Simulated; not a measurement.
GePd at a changed volume — Ge-73 nuclear quadrupole resonance

Cell: a COD entry, relaxed with PBE at fixed cell and then changed (volume scaled by 0.98, ions relaxed).

Space group Pnma (No. 62); a = 5.7432, b = 3.4576, c = 6.2170 Å.

```
site  Wyckoff  site symmetry       x       y       z
  Ge       4c            .m.  0.8182  0.7500  0.5754
  Pd       4c            .m.  0.9929  0.7500  0.1877
```

One atom of each set is listed.

Computed with an electronic-structure code: DFT, PBE, plane waves and PAW, scalar-relativistic, 420 eV cutoff, Γ-centred 8×13×8 k-points, Fermi–Dirac smearing 0.05 eV.

Ge-73: I = 9/2, Q = -196.0 mb (year-2017 value). Static lattice, zero field.

Q: The simulated lines lie at 1.52, 2.31, 3.57, 4.78 MHz. What are |C_Q|, η and |V_zz| at Ge?

A: For I = 9/2 and η = 0 the lines are |C_Q|/24 times 1, 2, 3 and 4; η shifts the lowest up most. Here |C_Q| = 28.8 MHz, η = 0.19 and |V_zz| = 6.07 × 10²¹ V/m². The calculation gives V_zz negative; the lines don't show the sign. The site has 6 Pd at 2.48–2.61 Å, 2 Ge at 2.87 Å.

The run finds no gap above 0.1 eV (a metal, or nearly one), so the gradients can move by 10 % or more with the k-mesh. Without spin–orbit coupling (the program notes it for Pd) the gradients can shift by some per cent, and by up to a factor of two, as the program warns. At this changed cell the PBE pressure is 11 GPa.

The run behind this (8 atoms in its input) needed 2.1 min of wall time on one thread of Intel Xeon Platinum 8488C (Sapphire Rapids), with a peak memory of 1.5 GiB. Launch command: `dft run input.yaml --threads 1 --pin off --max-ram 3072MiB --backend cpu --events-out ev --progress --plain --runs-dir out`. The host was shared, so the time is rough. The program was a development build.
